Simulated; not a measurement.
## What settings do to one calculation: (110) superlattice of 8 and 8 atomic planes of zincblende SiC and AlN, in-plane a of SiC, 32 atoms

unnamed code (PAW, plane waves), atoms fixed. The base input:

```yaml
crystal:
  lattice:
    - [2.178427, -2.178427, 0.000000]
    - [0.000000, 0.000000, 4.356853]
    - [-17.500453, -17.500453, 0.000000]
  atoms:
    - { symbol: Al, position: [0.012334, 0.990500, 0.749633] }
    - { symbol: Al, position: [0.009458, 0.001816, 0.494189] }
    - { symbol: Al, position: [0.027402, 0.990848, 0.874849] }
    - { symbol: Al, position: [0.977165, 0.999426, 0.628035] }
    - { symbol: Al, position: [0.529855, 0.491387, 0.939508] }
    - { symbol: Al, position: [0.514358, 0.525179, 0.685474] }
    - { symbol: Al, position: [0.486670, 0.506677, 0.812775] }
    - { symbol: Al, position: [0.508195, 0.497175, 0.564981] }
    - { symbol: Si, position: [0.027439, 0.003038, 0.246436] }
    - { symbol: Si, position: [0.960516, 0.024032, 0.003480] }
    - { symbol: Si, position: [0.975471, 0.984712, 0.371741] }
    - { symbol: Si, position: [0.998092, 0.023068, 0.124753] }
    - { symbol: Si, position: [0.508714, 0.499368, 0.438381] }
    - { symbol: Si, position: [0.488048, 0.534176, 0.188506] }
    - { symbol: Si, position: [0.538046, 0.499057, 0.312478] }
    - { symbol: Si, position: [0.476986, 0.493790, 0.064884] }
    - { symbol: N, position: [0.031226, 0.261049, 0.937572] }
    - { symbol: N, position: [0.052963, 0.248628, 0.689517] }
    - { symbol: N, position: [0.945776, 0.227608, 0.814473] }
    - { symbol: N, position: [0.020330, 0.253170, 0.564120] }
    - { symbol: N, position: [0.491042, 0.755959, 0.879291] }
    - { symbol: N, position: [0.481898, 0.752290, 0.623420] }
    - { symbol: N, position: [0.479809, 0.750411, 0.748344] }
    - { symbol: N, position: [0.525496, 0.749285, 0.498603] }
    - { symbol: C, position: [0.959165, 0.281813, 0.437405] }
    - { symbol: C, position: [0.987680, 0.271523, 0.191994] }
    - { symbol: C, position: [0.010252, 0.226249, 0.309138] }
    - { symbol: C, position: [0.979324, 0.249411, 0.065092] }
    - { symbol: C, position: [0.534793, 0.770047, 0.373246] }
    - { symbol: C, position: [0.537290, 0.766020, 0.125154] }
    - { symbol: C, position: [0.541079, 0.742747, 0.253598] }
    - { symbol: C, position: [0.473702, 0.764085, 0.999331] }
kpoints:
  mp_grid: { grid: [4, 3, 1] }
hamiltonian:
  xc: pbesol
scf:
  occupations: { method: fermi_dirac, width: 0.01 }
output:
  forces: true
  eigenvalues: true
  stress: true
  populations: true
```

Command:

```sh
dft run in.yaml --threads 7 --pin off --max-ram 13300MiB --runs-dir r --events-out ev --progress --plain
```

It converged in 9 iterations and 5.7 s of wall time on 7 threads of a Neoverse-V2 processor, on a host shared with other runs; peak host memory 1.4 GiB; largest force component 4.69 eV/Å, pressure 3.64 GPa. The cutoff was the default, 420 eV. The base isn't a converged reference: it has few k points, and its atoms are unrelaxed. Each run below changes the keys shown and caps the iterations.

```
run                                         changed     ending  iterations  free energy less the base (meV per atom)  rms change of forces (eV/Å)  change of pressure (GPa)  wall time (s, shared host)
  1  n_extra_bands 4, mixing beta 0.01, max_iter 50  converged          10                                       0.0                        0.000                      0.00                     3.9 CPU
  2                    mixing beta 0.2, max_iter 90  converged           9                                       0.0                        0.000                      0.00                     3.9 CPU
  3                   n_extra_bands 60, max_iter 50  converged          10                                       0.0                        0.000                      0.00                     6.2 CPU
  4   occupations fixed, dispersion d4, max_iter 60  converged           8                                other zero                        0.021                     -2.47                     3.8 CPU
  5     accuracy high, mixing beta 0.2, max_iter 80  converged          11                                       0.0                        0.000                      0.00                     4.4 CPU
  6            width 0.2 eV, xc revpbe, max_iter 60  converged           9                                other zero                        0.055                      6.12                       5 CPU
  7            occupations tetrahedron, max_iter 50  converged           8                                       0.0                        0.000                      0.00                     4.7 CPU
  8                   max_iter 100, total_charge -1  converged           9                                other zero                        0.246                     -2.82                     4.2 CPU
```

«Other zero»: another functional, charge or dispersion term moves the zero of energy, so the difference says nothing of accuracy.

Question: Which changes leave the result alone, and which of the same physical model moves the forces most?

Answer: The forces move by under 0.002 eV/Å in runs 1, 2, 3, 5, 7. Among the runs with the same functional, charge and dispersion term, none moves them by over 0.01 eV/Å.
